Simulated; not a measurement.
Method: DFT PBE, scalar-relativistic, plane waves, PAW. Settings: cutoff 420 eV, Γ-centred meshes spaced at most about 0.3 Å⁻¹, and about 0.25 Å⁻¹ or finer for metals (2π included), Gaussian smearing. No spin polarisation.

All energies are static (0 K, no zero-point motion).

Question: Which of these relaxed structures of Nb2PdSe4 is the lowest in energy?
A.

```
CELL_PARAMETERS angstrom
13.13260 0.00000 0.00000
0.00000 3.52356 0.00000
0.00000 0.00000 6.12360
ATOMIC_POSITIONS crystal
Nb 0.25000 0.00000 0.02307
Nb 0.25000 0.50000 0.49030
Nb 0.75000 0.00000 0.97693
Nb 0.75000 0.50000 0.50970
Pd 0.50000 0.00000 0.00000
Pd 0.00000 0.00000 0.00000
Se 0.11918 0.00000 0.34794
Se 0.38082 0.00000 0.34794
Se 0.37084 0.50000 0.83443
Se 0.12916 0.50000 0.83443
Se 0.61918 0.00000 0.65206
Se 0.88082 0.00000 0.65206
Se 0.62916 0.50000 0.16557
Se 0.87084 0.50000 0.16557
```

B.

```
CELL_PARAMETERS angstrom
6.14680 0.00000 0.00000
0.00000 3.57485 0.00000
-0.05511 0.00000 6.54727
ATOMIC_POSITIONS crystal
Nb 0.00000 0.50000 0.50000
Nb 0.50000 0.00000 0.50000
Pd 0.50000 0.00000 0.00000
Se 0.16055 0.00000 0.75244
Se 0.67459 0.50000 0.75119
Se 0.32541 0.50000 0.24881
Se 0.83945 0.00000 0.24756
```

C.

```
CELL_PARAMETERS angstrom
6.87511 -1.76382 0.00000
6.87511 1.76382 0.00000
-2.82940 0.00000 5.84130
ATOMIC_POSITIONS crystal
Nb 0.74797 0.74797 0.68826
Nb 0.25203 0.25203 0.31174
Pd 0.00000 0.00000 0.00000
Se 0.10543 0.10543 0.46103
Se 0.89457 0.89457 0.53897
Se 0.35776 0.35776 0.01919
Se 0.64224 0.64224 0.98081
```

Answer: A. The next of these, C, lies 23 meV/atom higher. Forms: A Pmma; C C2/m; B P2/m. Counting Se atoms around Nb and Pd (those within 1.25 times the shortest such distance or 1.15 times the sum of covalent radii): A has Nb 6, Pd 6; C has Nb 6, Pd 6; B has Nb 6, Pd 6. All come from invented guesses.

The k mesh leaves some 4 meV/atom of noise in the energy of each metallic cell. Cells relaxed within their symmetry can be saddle points. Some types were kept out of the candidates beforehand, so the set may lack a known form.
